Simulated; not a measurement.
Crystal: TePt.

```
Pt Te
1.0
     0.00000    3.24504    3.24504
     3.24504    0.00000    3.24504
     3.24504    3.24504    0.00000
Pt Te
1 1
Cartesian
  0.0000 0.0000 0.0000
  1.6225 1.6225 1.6225
```

Measurements of this composition are mostly on another form, of space group No. 166.

| Property | Result |
| --- | --- |
| Program | unnamed code |
| Task | relaxation of cell and atoms |
| Functional | HSE06 |
| Potentials or basis | built-in PAW |
| Cutoff | 420 eV (not typed: the program's choice for these potentials) |
| k mesh | 4 × 4 × 4 |
| Occupations | fermi-dirac, width 0.05 eV |
| Spin | no spin polarisation |

At the start: volume 34.17 Å³/atom.

Q: Where does the relaxation end?

A: It ends after 6 steps and the volume is 26.41 Å³/atom (-22.7 %); space group F-43m (No. 216, to 0.05 Å).

Step by step:
| step | energy change (eV) | largest force (eV/Å) | volume (Å³) |
| --- | --- | --- | --- |
| 1 | 0.0000 | 0.0000 | 68.34 |
| 2 | -0.6203 | 0.0000 | 58.83 |
| 3 | -0.7340 | 0.0000 | 50.10 |
| 4 | -0.7784 | 0.0000 | 53.67 |
| 5 | -0.7825 | 0.0000 | 52.82 |
| 6 | -0.7793 | 0.0000 | 52.82 |

Final structure:
```
CELL_PARAMETERS angstrom
0.00000 2.97800 2.97800
2.97800 0.00000 2.97800
2.97800 2.97800 0.00000
ATOMIC_POSITIONS crystal
Pt 0.00000 0.00000 0.00000
Te 0.25000 0.25000 0.25000
```

Caveat: the k mesh is coarse (spacing up to 0.42 Å⁻¹), so the values aren't converged, least of all with exact exchange; the volume moved by over 15 %; the plane-wave basis is chosen anew once the cell has moved, so the energies of steps on either side of that aren't comparable; the PAW data sets come from PBE, with cores solved anew for the run's functional, which leaves a small shift of forces and pressure.

The HSE06 cell relaxation behind this (2 atoms in its input) took 39 s of wall time on one NVIDIA H100 GPU, with 2 threads of AMD EPYC 7R13 (Zen 3). The host was shared, so the time is rough. The program was a development build.
